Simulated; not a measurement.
All numbers below come from DFT PBE, scalar-relativistic, plane waves, PAW. Cutoff 420 eV, Γ-centred meshes of about 0.25 Å⁻¹ or finer for metals and 0.3 Å⁻¹ for insulators (2π included), Gaussian smearing. No spin polarisation.

All energies are static (0 K, no zero-point motion).

Compare these two cells of Si₄Ge₃, each relaxed at this level.

A.

```
CELL_PARAMETERS angstrom
5.21991 3.01372 3.22111
-5.21991 3.01372 3.22111
0.00000 -6.02744 3.22111
ATOMIC_POSITIONS crystal
Si 0.84000 0.98138 0.55970
Si 0.26787 0.69577 0.40974
Si 0.55970 0.84000 0.98138
Si 0.40974 0.26787 0.69577
Si 0.98138 0.55970 0.84000
Si 0.69577 0.40974 0.26787
Si 0.87515 0.87515 0.87515
Si 0.12077 0.12077 0.12077
Ge 0.15898 0.01693 0.44556
Ge 0.73283 0.30447 0.59085
Ge 0.44556 0.15898 0.01693
Ge 0.59085 0.73283 0.30447
Ge 0.01693 0.44556 0.15898
Ge 0.30447 0.59085 0.73283
```

B.

```
CELL_PARAMETERS angstrom
5.22024 3.01391 3.22449
-5.22024 3.01391 3.22449
0.00000 -6.02782 3.22449
ATOMIC_POSITIONS crystal
Si 0.15358 0.01881 0.44062
Si 0.84642 0.98119 0.55937
Si 0.44062 0.15358 0.01881
Si 0.55937 0.84642 0.98119
Si 0.01881 0.44062 0.15358
Si 0.98119 0.55937 0.84642
Si 0.87673 0.87673 0.87673
Si 0.12327 0.12327 0.12327
Ge 0.73813 0.30271 0.59507
Ge 0.26187 0.69729 0.40493
Ge 0.40493 0.26187 0.69729
Ge 0.59507 0.73813 0.30271
Ge 0.69729 0.40493 0.26187
Ge 0.30271 0.59507 0.73813
```

Question: Which arrangement of the elements on these sites is preferred, and by what margin?

Answer: B is lower, by 8 meV/atom. The two share one framework of sites and differ in which element sits where. A has Si and Ge ordered on diamond sites, space group R3 (No. 146), 21.7 Å³/atom and a gap of 0.66 eV on its mesh; B has Si and Ge ordered on diamond sites, space group R-3 (No. 148), 21.7 Å³/atom and a gap of 0.71 eV. Counting Ge atoms around Si (those within 1.25 times the shortest such distance or 1.15 times the sum of covalent radii; a plus sign parts nearer from farther groups; the shortest distance is added where it is long for a bond; a slash parts the counts of unlike sites), A has Si 3/4/12 from 3.9 Å and B has Si 2/6+9 from 3.9 Å. In A, around Si on a site of symmetry 1 lie 1 Si at 2.37 Å and 3 Ge at 2.42–2.43 Å; Si on a second site of symmetry 1 has 4 Ge at 2.42 Å; around Ge on its first site lie 4 Si at 2.42–2.43 Å; 3 more sites not described. In B, Si on a site of symmetry 1 is surrounded by 2 Si at 2.36–2.38 Å and 2 Ge at 2.42 Å; Si on a site of symmetry 3 has 4 Si at 2.38 Å; around Ge lie 2 Si at 2.42 Å and 2 Ge at 2.48 Å. Both come from trial cells of a structure search.

Kohn–Sham gaps at this level usually fall short of measured ones. With atoms moved at random, A and B came back.

Run times: of two of the runs behind this (PBE cell relaxation; inputs of 14 atoms), the shorter took 3.9 min of wall time and the longer 4.3 min, on one thread of Intel Xeon Platinum 8259CL (Skylake/Cascade Lake). Launch command: `dft run input.yaml --threads 1 --pin off --max-ram 2560MiB --backend cpu --events-out ev --progress --plain --runs-dir out`. The hosts were shared, and the program was a development build.
